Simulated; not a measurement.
Recipe of this trial structure of ZrB₂: species swapped into a database cell of YbAg2 (Imma, No. 74), with Zr on the Yb sites and B on the Ag sites. The dimensions are guesses.

```cif
data_structure
_symmetry_space_group_name_H-M 'Imma'
_symmetry_Int_Tables_number 74
_cell_length_a 3.7090
_cell_length_b 5.7358
_cell_length_c 6.5097
_cell_angle_alpha 90.000
_cell_angle_beta 90.000
_cell_angle_gamma 90.000
_cell_volume 138.49
loop_
_atom_site_label
_atom_site_type_symbol
_atom_site_symmetry_multiplicity
_atom_site_Wyckoff_symbol
_atom_site_fract_x
_atom_site_fract_y
_atom_site_fract_z
_atom_site_occupancy
Zr1 Zr 4 e 0.00000 0.25000 0.54000 1
B1 B 8 h 0.00000 0.06000 0.17000 1
```

All numbers below come from an electronic-structure code, DFT PBE, scalar-relativistic, plane waves, PAW. Cutoff 420 eV, Gaussian smearing, Γ-centred meshes. Cell and atoms relax first on a coarse mesh, the cell is then made exact in the group found at 0.06 to 0.08 Å, and last on a converged mesh; the steps can't lower the symmetry of their start. No spin polarisation.

A guess keeps its type if space group and coordination stay and the shape of the cell changes little (axis ratios within about 15 %, angles within 6°); the volume may change.

Question: Does it keep its structure type, or change into something else?

Answer: It doesn't keep its type. The symmetry goes from Imma (No. 74) to P6/mmm (No. 191), and the primitive cell from 6 to 3 atoms. The end has the AlB2 type. The volume per atom shrinks by 10.9 %, from 11.5 to 10.3 Å³. The shortest distance goes from 2.13 Å (B–B) to 1.83 Å (B–B). Counting neighbours within 15 % of an atom's shortest distance, the start has B 4, Zr 14 and the end B 3, Zr 12. In detail, at the end around Zr lie 12 B at 2.55 Å and 6 Zr at 3.17 Å; B is surrounded by 3 B at 1.83 Å and 6 Zr at 2.55 Å.

```cif
data_structure
_symmetry_space_group_name_H-M 'P6/mmm'
_symmetry_Int_Tables_number 191
_cell_length_a 3.1707
_cell_length_b 3.1707
_cell_length_c 3.5431
_cell_angle_alpha 90.000
_cell_angle_beta 90.000
_cell_angle_gamma 120.000
_cell_volume 30.85
loop_
_atom_site_label
_atom_site_type_symbol
_atom_site_symmetry_multiplicity
_atom_site_Wyckoff_symbol
_atom_site_fract_x
_atom_site_fract_y
_atom_site_fract_z
_atom_site_occupancy
Zr1 Zr 1 b 0.00000 0.00000 0.50000 1
B1 B 2 c 0.33333 0.66667 0.00000 1
```

The last run used a 12×12×10 mesh (in the run's order of axes) for its 3-atom cell and Gaussian smearing of 0.10 eV. A later test with randomly moved atoms came back to the same energy, though modes that don't fit the test's cell weren't probed.

Wall time of the runs, where recorded: PBE single point (3 atoms), 3 s; PBE cell relaxation (2 runs, 3 to 6 atoms), 12 to 47 s each. They ran on one thread of Arm Neoverse V2. Launch command: `dft run input.yaml --threads 1 --pin off --max-ram 2560MiB --backend cpu --events-out ev --progress --plain --runs-dir out`. The times give a sense of scale, and aren't a controlled comparison. The hosts were shared, and the program was a development build.
